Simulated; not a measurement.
These are results of DFT PBE, scalar-relativistic, plane waves, PAW, not measurements. The screen uses 420 eV, coarse Γ-centred meshes (up to 0.6 Å⁻¹ on the start cell), Gaussian smearing of 0.2 eV, tolerances of 0.08 eV/Å and 0.8 GPa and 16 steps at most, with the symmetry of each start kept. No spin polarisation. Energies are free energies per atom, good to about 0.1 eV/atom between metallic cells, end volumes are rough, and groups of ends are read at 0.1 Å.

Two unrelaxed guesses for Hf7S:

A.

```xyz
8
Lattice="6.7939 0.0000 0.0000 -3.3969 5.8836 0.0000 0.0000 0.0000 5.3731" Properties=species:S:1:pos:R:3 pbc="T T T"
Hf   -1.6749    2.9554    2.6866
Hf    1.6749    2.9554    2.6866
Hf    0.0000    5.8564    2.6866
Hf    0.0000    2.0028    0.0000
Hf   -1.6625    4.8823    0.0000
Hf    1.6625    4.8823    0.0000
Hf    3.3969    1.9612    0.0000
S     0.0000    0.0000    2.6866
```

B.

```xyz
8
Lattice="3.2000 0.0000 0.0000 -1.6000 2.7713 0.0000 0.0000 0.0000 17.5000" Properties=species:S:1:pos:R:3 pbc="T T T"
Hf    0.0000    0.0000    8.7500
Hf    0.0000    1.8475    6.3700
Hf    1.6000    0.9238   11.1300
Hf    0.0000    1.8475   13.5100
Hf    1.6000    0.9238   15.8900
Hf    0.0000    1.8475    1.6100
Hf    1.6000    0.9238    3.9900
S     0.0000    0.0000    0.0000
```

Question: Which is lower as given, and which after relaxing?

Answer: As given, B is lower by 0.47 eV/atom. Relaxed, B is lower by 0.28 eV/atom, so the order holds. A goes from P-6m2 at 26.8 Å³/atom to P-6m2 at 21.3 Å³/atom and gains 0.32 eV/atom. B goes from P-3m1 at 19.4 Å³/atom to P-3m1 at 21.6 Å³/atom and gains 0.13 eV/atom. The closest pair in A goes from Hf–Hf at 3.31 Å to Hf–Hf at 3.07 Å. The closest pair in B goes from Hf–S at 2.45 Å to Hf–S at 2.63 Å. At the end: counting Hf atoms around S (those within 1.25 times the shortest such distance or 1.15 times the sum of covalent radii, 1.27 where that leaves under three), A has S 12 and B has S 6.

These runs have no spin–orbit coupling, which can matter for Hf.

Time and hardware: of two of the runs behind this (PBE cell relaxation; inputs of 8 atoms), the shorter took 34 s of wall time and the longer 59 s, on one thread of Intel Xeon 6975P-C (Granite Rapids). Launch command: `dft run input.yaml --threads 1 --pin off --max-ram 2560MiB --backend cpu --events-out ev --progress --plain --runs-dir out`. The hosts were shared, so the times are rough. The program was a development build.
